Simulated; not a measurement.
Li started on a Ti site in rutile TiO2, 72 atoms, charge −2

Computed with DFT, PBEsol, PAW, plane waves.

Command:

```sh
dft run in.yaml --threads 8 --pin off --max-ram 118750MiB --runs-dir r --events-out ev --progress --plain --backend cuda --devices 0, --max-vram 170GiB
```

The input less its lattice and atoms (starting moments on atoms near the defect: 1 μB in all):

```yaml
crystal:
  symmetry: { detect: false }
kpoints:
  mp_grid: { grid: [1, 1, 1], shift: [0.25, 0.25, 0.25] }
hamiltonian:
  xc: pbesol
total_charge: -2
magnetization:
  spin_polarized: true
scf:
  occupations: { method: fermi_dirac, width: 0.01 }
relax:
  f_tol: 0.03
  max_steps: 80
  escape_saddle: false
  adjacent_minimum: "off"
output:
  forces: true
  eigenvalues: true
  populations: true
  charged_corrections: { epsilon: 100 }
```

Start:

```
Ti Li O
1.0
     9.18283    0.00000    0.00000
     0.00000    9.18283    0.00000
     0.00000    0.00000    8.81661
Ti Li O
23 1 48
Cartesian
  9.1822 0.0089 8.8144
  0.0175 0.0135 2.9195
  0.0277 9.1713 5.8846
  9.1642 4.5886 0.0351
  9.1720 4.5865 2.9508
  0.0068 4.6238 5.8325
  4.6106 0.0027 0.0186
  4.6082 0.0299 2.9820
  4.5886 9.1379 5.8652
  4.6016 4.6040 8.7848
  4.5844 4.5983 5.9003
  2.2981 2.3125 1.4740
  2.2599 2.3542 4.3838
  2.2750 2.2891 7.3423
  2.2905 6.9218 1.4749
  2.2886 6.8440 4.4227
  2.2925 6.8424 7.3674
  6.9274 2.2625 1.4601
  6.8833 2.3271 4.3610
  6.9032 2.3061 7.3695
  6.8562 6.9254 1.4831
  6.8604 6.8668 4.3879
  6.9073 6.8739 7.3471
  4.5954 4.5995 2.9056
  1.4101 1.3661 8.8052
  1.3951 1.4034 2.9644
  1.3915 1.3723 5.8819
  1.4146 5.9674 8.8041
  1.3786 6.0046 2.9616
  1.3746 6.0032 5.8792
  5.9620 1.4015 0.0275
  6.0447 1.3868 2.9121
  6.0235 1.4036 5.8653
  5.9722 6.0384 0.0264
  6.0159 5.9839 2.9388
  6.0205 5.9996 5.9152
  3.1760 3.1978 8.7929
  3.1913 3.2146 2.9540
  3.2301 3.2020 5.8599
  3.2239 7.7971 8.7999
  3.1842 7.8003 2.9334
  3.2169 7.8044 5.8544
  7.8072 3.2165 0.0126
  7.8122 3.1686 2.9064
  7.7929 3.2078 5.8733
  7.7752 7.7873 8.8068
  7.7626 7.8091 2.9421
  7.7920 7.8162 5.8901
  0.9063 3.6805 1.4818
  0.8890 3.6653 4.4034
  0.9069 3.7063 7.3546
  0.8613 8.2537 1.4816
  0.9108 8.3064 4.4370
  0.9172 8.3201 7.3176
  5.4812 3.7112 1.4415
  5.4680 3.6654 4.3837
  5.4687 3.6929 7.3475
  5.5171 8.2580 1.4639
  5.4864 8.2680 4.3937
  5.4547 8.2474 7.3679
  3.6745 0.9045 1.4548
  3.7037 0.9123 4.4085
  3.6964 0.8679 7.3618
  3.6830 5.4915 1.4421
  3.6792 5.5439 4.3982
  3.7516 5.4786 7.3467
  8.2736 0.8822 1.4978
  8.2787 0.8964 4.4102
  8.3071 0.9102 7.3675
  8.2683 5.4842 1.4513
  8.2713 5.4999 4.4305
  8.2805 5.4697 7.3726
```

Steps:

```
 step  energy less the first (eV)  largest force component (eV/Å)
start                       0.000                           3.833
    1                      -1.600                           2.278
    2                      -2.279                           0.349
    3                      -2.332                           0.222
    4                      -2.348                           0.107
    5                      -2.355                           0.075
    6                      -2.358                           0.056
    7                      -2.361                           0.058
    8                      -2.362                           0.036
    9                      -2.363                           0.031
   10                      -2.364                           0.018
```

End:

```xyz
72
Lattice="9.1828 0.0000 0.0000 0.0000 9.1828 0.0000 0.0000 0.0000 8.8166" Properties=species:S:1:pos:R:3 pbc="T T T"
Ti    0.0081    9.1825    0.0134
Ti    9.1825    0.0082    2.9289
Ti    0.0045    9.1776    5.8457
Ti    9.1809    4.5922    8.8088
Ti    9.1797    4.5988    2.9356
Ti    9.1786    4.5847    5.8733
Ti    4.5901    0.0007    0.0035
Ti    4.5879    0.0055    2.9391
Ti    4.5826    9.1746    5.8806
Ti    4.5963    4.5879    0.0511
Ti    4.6006    4.5881    5.8260
Ti    2.3349    2.3485    1.5062
Ti    2.3383    2.3408    4.3744
Ti    2.2651    2.2616    7.3469
Ti    2.3599    6.8284    1.4716
Ti    2.3562    6.8257    4.4074
Ti    2.3083    6.8640    7.3489
Ti    6.8313    2.3582    1.4695
Ti    6.8290    2.3525    4.4055
Ti    6.8767    2.2950    7.3450
Ti    6.8491    6.8510    1.4994
Ti    6.8434    6.8516    4.3673
Ti    6.9200    6.9229    7.3434
Li    4.5918    4.5969    2.9431
O     1.3974    1.3977    8.8075
O     1.3934    1.3947    2.9407
O     1.3973    1.3992    5.8889
O     1.3616    6.0050    8.8058
O     1.3938    5.9838    2.9391
O     1.3640    6.0038    5.8911
O     6.0042    1.3622    8.8053
O     5.9830    1.3947    2.9388
O     6.0032    1.3644    5.8905
O     5.9973    5.9977    8.8131
O     6.0304    6.0305    2.9390
O     5.9979    5.9969    5.8843
O     3.1909    3.1916    8.8108
O     3.1584    3.1591    2.9377
O     3.1904    3.1909    5.8823
O     3.1833    7.8238    8.8028
O     3.2037    7.7941    2.9400
O     3.1815    7.8263    5.8906
O     7.8228    3.1846    8.8039
O     7.7925    3.2055    2.9397
O     7.8254    3.1829    5.8897
O     7.7895    7.7909    8.8056
O     7.7942    7.7958    2.9395
O     7.7904    7.7918    5.8879
O     0.8989    3.7017    1.4696
O     0.9011    3.7037    4.4090
O     0.9155    3.7109    7.3493
O     0.8964    8.2921    1.4637
O     0.8971    8.2923    4.4156
O     0.9025    8.2853    7.3476
O     5.5467    3.6454    1.3481
O     5.5428    3.6409    4.5281
O     5.5085    3.6808    7.3482
O     5.4850    8.2879    1.4688
O     5.4851    8.2881    4.4107
O     5.4768    8.2727    7.3470
O     3.6998    0.9004    1.4686
O     3.7017    0.9025    4.4109
O     3.7097    0.9162    7.3485
O     3.6473    5.5474    1.3477
O     3.6426    5.5432    4.5326
O     3.6794    5.5084    7.3477
O     8.2894    0.8984    1.4634
O     8.2897    0.8996    4.4152
O     8.2836    0.9061    7.3491
O     8.2867    5.4876    1.4677
O     8.2874    5.4872    4.4113
O     8.2726    5.4782    7.3470
```

Self-consistency was reached.

Time: 13 s of wall time on one NVIDIA GB200 with 8 processor threads, on a host shared with other runs; peak host memory 1.9 GiB.

(1) How much energy did the relaxation gain, and which atom moved most?

The moment started at 1 μB and ended at 0.9 μB; no other spin state is shown. The one k point has no symmetry partners, which can distort the end along one axis.

Answers

(1) 2.36 eV in 10 steps, from a start with small random displacements; atom 56 (O) moved 0.16 Å, the median atom 0.04 Å (drift of the whole cell removed).
